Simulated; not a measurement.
## Equation of state of chromium, diamond

Computed with DFT, PBEsol, plane waves (420 eV) with PAW, scalar-relativistic. (PAW data from PBE, frozen cores regenerated.)

The cell is scaled uniformly from the relaxed one, with fractional coordinates and shape fixed. Energies are extrapolated to zero smearing, pressures are those at the given smearing. Magnetic state: antiferromagnetic.

```
V (Å³/atom)  E − E₀ (meV/atom)  P (GPa)  sphere moment (μB)
     15.432               53.7     9.22                1.68
     16.134               22.0     5.36                1.85
     16.835                5.1     2.36                2.02
     17.537                0.0     0.01                2.16
     18.238                4.0    -1.82                2.30
     18.940               15.2    -3.24                2.42
     19.641               31.9    -4.33                2.54
```

Task: Fit a third-order Birch-Murnaghan equation.

Result: V₀ = 17.55 Å³/atom, B₀ = 52 GPa, B₀′ = 5.1.

Timing: 7 timed runs behind this (PBEsol equation of state; inputs of 2 atoms) took 6.7 to 10 s of wall time each (median 9.6 s), on 2 threads (processor not recorded). The program was a development build.
